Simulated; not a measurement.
# A decomposition energy, worked out: Ga5Sb3As2

Method: DFT PBE, scalar-relativistic, plane waves, PAW. Settings: cutoff 420 eV, Γ-centred meshes spaced at most about 0.3 Å⁻¹, and about 0.25 Å⁻¹ or finer for metals (2π included), Gaussian smearing. No spin polarisation.

Formation energies are uncorrected and refer to the elements' standard structures at the same level.

Temperature and zero-point effects are left out. For metals, differences of a few meV/atom aren't resolved. These runs have no spin–orbit coupling, which can matter for Sb. The reference form of As is held partly by dispersion forces, which this level lacks.

A trial structure of Ga5Sb3As2 (reached from: Sb and As ordered on zinc blende sites; relaxed: space group I-4m2 (No. 119), a = 4.264 Å, c = 30.159 Å) has a formation energy of -0.213 eV/atom. At its composition the lowest mixture among the elements and 8 reference phases computed alike (others may be missing) consists of these:

| phase | source | ΔE_f (eV/atom) |
| --- | --- | --- |
| GaAs (F-43m) | COD | -0.352 |
| GaSb (F-43m) | COD | -0.166 |

Q: Write the balanced decomposition and find its energy per atom, per formula unit and per mole of formula units.

A: Balancing Ga, Sb and As gives Ga5Sb3As2 → 2 GaAs + 3 GaSb. The left side holds 10 atoms, and the products take 4/10 (GaAs) and 6/10 (GaSb) of them. The mixture therefore lies at 4/10 × (-0.352) + 6/10 × (-0.166) = -0.240 eV/atom. The reaction energy is -0.240 − (-0.213) = -0.027 eV/atom. Times 10 atoms that is -0.270 eV per Ga5Sb3As2, and times 96.485 it is -26 kJ per mole of Ga5Sb3As2. Decomposition is downhill, so the trial structure is unstable against this mixture. A margin this small is within the errors of the functional.
